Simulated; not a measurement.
## Two states of EuIn4Ge2Ir

```
CELL_PARAMETERS angstrom
4.68354 -0.00462 -0.00723
-0.00462 4.74246 -0.03355
-0.01426 -0.06615 9.37189
ATOMIC_POSITIONS crystal
Eu 0.98391 0.00431 0.49473
Ir 0.00378 0.99350 0.00075
In 0.99499 0.49101 0.17147
In 0.50808 0.99100 0.16945
Ge 0.98545 0.49291 0.82625
In 0.48277 0.00473 0.83678
In 0.50406 0.50291 0.35704
Ge 0.49415 0.49312 0.64249
```

The numbers come from plane-wave PAW DFT: PBE, 420 eV, 4×4×2 (shifted by 0.5, 0, 0 steps) k points, fermi-dirac occupations (width 0.1369 eV). Nothing was relaxed.

State A: Eu1 up (collinear spin). State B: no moments (no spin polarisation).

Task: Which state is lower, and how do they differ?

Result: State A is lower by 895.3 meV an atom at zero smearing; in free energy at this smearing B lies +822.7 meV an atom from A.

```tsv
state	free energy (meV/atom)	largest moment in a small sphere (μB)	net moment (μB/cell)	gap on mesh (eV)	pressure (GPa)	largest force (eV/Å)
A	0.0	6.86	6.94	metal	-3.9	0.86
B	822.7	0.00	0.00	metal	-4.6	0.84
```

Origin: a cell with a point defect, so it need not be a known compound. Caveats: the k mesh is coarse if the cell is a metal; f shells without a U or exact exchange are poorly placed; open f shell without moments.

Timing: of two timed runs behind this (inputs of 8 atoms), the shorter needed 39 s of wall time and the longer 85 s, on one thread (processor not recorded). The program was a development build.
